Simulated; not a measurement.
This CdHO structure is the end of a relaxation. The cell was found from a structure generator's guess, not taken from experiment.

All numbers below come from DFT PBE, scalar-relativistic, plane waves, PAW. Cutoff 420 eV, Γ-centred mesh, Gaussian smearing, no spin polarisation.

Only a and b repeat, and vacuum parts the sheet from its images along c.

```
CELL_PARAMETERS angstrom
4.36233 0.00000 0.00000
0.00000 4.36233 0.00000
0.00000 0.00000 32.79520
ATOMIC_POSITIONS crystal
Cd 0.00000 0.00000 0.27443
Cd 0.50000 0.50000 0.27443
H 0.50000 0.00000 0.20660
H 0.00000 0.50000 0.34226
O 0.00000 0.50000 0.31228
O 0.50000 0.00000 0.23659
```

Formation energies are uncorrected and refer to the elements' standard structures at the same level (H₂, O₂ as molecules).

Task: What layer group does it have?

Result: p4/nmm (No. 64). In-plane cell: a = 4.362 Å, b = 4.362 Å, γ = 90.0°, thickness 4.45 Å between the outermost nuclei. Cd at height 2.22 Å has 4 O at 2.51 Å; H at height 0.00 Å has 1 O at 0.98 Å; O at height 3.47 Å has 1 H at 0.98 Å.

Task: How far does it lie from the elements in energy?

Result: −0.56 eV/atom. It lies below the elements, which doesn't yet make it stable against other compounds or structures.

Task: Is it a metal?

Result: Yes, bands cross the Fermi level on the 10×10×1 mesh.

The last run used a 10×10×1 mesh for its 6-atom cell and Gaussian smearing of 0.10 eV. With hydrogen, zero-point motion can shift formation energies by some tens of meV/atom. A structure relaxed within its symmetry needn't be a true minimum.

Wall times with 6 atoms in the input, where recorded: PBE single point (3 runs), 10 to 37 s each; PBE cell relaxation (3 runs), 83 s to 4.3 min each. They ran on one thread of Arm Neoverse V1. Launch command: `dft run input.yaml --threads 1 --pin off --max-ram 2048MiB --backend cpu --events-out ev --progress --plain --runs-dir out`. Each time covers all that its run computed. The hosts were shared, and the program was a development build.
